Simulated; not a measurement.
PdAu:

```
Pd Au
1.0
     0.00000    2.68140    2.68140
     2.68140    0.00000    2.68140
     2.68140    2.68140    0.00000
Pd Au
1 1
Direct
  0.00000 0.00000 0.00000
  0.50000 0.50000 0.50000
```

The cell was built by a generator and needn't be a form met in nature.

```yaml
Program: an electronic-structure code
Task: relaxation of cell and atoms
Functional: HF
Potentials_or_basis: built-in PAW
Cutoff: "420 eV (not typed: the program's choice for these potentials)"
k_mesh: 5 × 5 × 5
Occupations: fermi-dirac, width 0.05 eV
Spin: no spin polarisation
```

At the start: volume 19.28 Å³/atom.

Question: Where does the relaxation end?

Answer: It ends after 8 steps and the volume is 23.11 Å³/atom (+19.9 %); space group Fm-3m (No. 225, to 0.05 Å).

The path:
| step | energy change (eV) | largest force (eV/Å) | volume (Å³) |
| --- | --- | --- | --- |
| 1 | 0.0000 | 0.0000 | 38.56 |
| 2 | -0.2740 | 0.0000 | 44.48 |
| 3 | -0.2776 | 0.0000 | 45.81 |
| 4 | -0.2753 | 0.0000 | 46.41 |
| 5 | -0.2749 | 0.0000 | 46.47 |
| 6 | -0.3338 | 0.0000 | 46.47 |
| 7 | -0.3358 | 0.0000 | 46.21 |
| 8 | -0.3348 | 0.0000 | 46.21 |

Final structure:
```yaml
crystal:
  lattice:
    - [0.00000, 2.84828, 2.84828]
    - [2.84828, 0.00000, 2.84828]
    - [2.84828, 2.84828, 0.00000]
  atoms:
    - { symbol: Pd, position: [0.00000, 0.00000, 0.00000] }
    - { symbol: Au, position: [0.50000, 0.50000, 0.50000] }
```

Caveat: the k mesh is coarse (spacing up to 0.41 Å⁻¹), so the values aren't converged, least of all with exact exchange; the volume moved by over 15 %; the plane-wave basis is chosen anew once the cell has moved, so the energies of steps on either side of that aren't comparable; the pressure holds a Pulay correction of +1.1 GPa for the finite cutoff; the PAW data sets come from PBE, with cores solved anew for the run's functional, which leaves a small shift of forces and pressure.

The HF cell relaxation behind this (2 atoms in its input) took 2 min of wall time on one NVIDIA H100 GPU, with 2 threads of AMD EPYC 7R13 (Zen 3). The host was shared, so the time is rough. The program was a development build.
